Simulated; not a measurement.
Level of theory: DFT PBE, scalar-relativistic, plane waves, PAW. All cells share a 420 eV cutoff and Γ-centred k meshes spaced at most about 0.3 Å⁻¹ (about 0.25 or finer for metals, 2π included). No spin polarisation.

These are static total energies at zero pressure.

**Question.** Order these relaxed structures of BeZn₄O by energy, lowest first, with the energy over the lowest of them.
A.

```xyz
6
Lattice="3.8422 0.0000 0.0000 0.0000 3.8422 0.0000 0.0000 0.0000 5.5936" Properties=species:S:1:pos:R:3 pbc="T T T"
Be    1.9211    1.9211    0.0000
Zn    0.0000    1.9211    4.0545
Zn    1.9211    0.0000    1.5391
Zn    0.0000    1.9211    1.5391
Zn    1.9211    0.0000    4.0545
O     0.0000    0.0000    0.0000
```

B.

```xyz
12
Lattice="2.6533 0.0000 0.0000 -1.3267 2.2978 0.0000 0.0000 0.0000 28.8773" Properties=species:S:1:pos:R:3 pbc="T T T"
Be    0.0000    1.5319    0.0453
Be    0.0000    0.0000    3.2055
Zn    0.0000    0.0000   25.2273
Zn    0.0000    0.0000    7.5070
Zn    0.0000    1.5319   10.0207
Zn    0.0000    0.0000   12.5332
Zn    0.0000    1.5319   15.0704
Zn    0.0000    0.0000   17.6206
Zn    0.0000    1.5319   20.1661
Zn    1.3267    0.7659   22.7045
O     0.0000    0.0000    0.0424
O     0.0000    1.5319    3.2093
```

C.

```xyz
6
Lattice="2.6455 0.0000 0.0000 -1.3227 2.2911 0.0000 0.0000 0.0000 15.4787" Properties=species:S:1:pos:R:3 pbc="T T T"
Be    0.0000    1.5274    0.2725
Zn    0.0000    0.0000   12.0781
Zn    0.0000    1.5274    4.5382
Zn    0.0000    1.5274    9.5636
Zn    0.0000    0.0000    7.0474
O     0.0000    0.0000    0.2747
```

**Answer.** B (0 meV/atom), C (15 meV/atom), A (997 meV/atom). Forms: B P3m1; C P3m1; A P4/mmm. Counting Be or Zn atoms around O (for each partner element, those within 1.25 times its shortest distance or 1.15 times the sum of covalent radii, where it is the nearest in units of that sum or under 1.3; the shortest distance is added where it exceeds 1.18 times the sum of covalent radii): B has O 3; C has O 3; A has O 8 from 2.5 Å. All come from invented guesses.

The k mesh leaves some 4 meV/atom of noise in the energy of each metallic cell. Cells relaxed within their symmetry can be saddle points. Some structure types and database cells were kept out of the candidates from the start, so a known form may be missing.
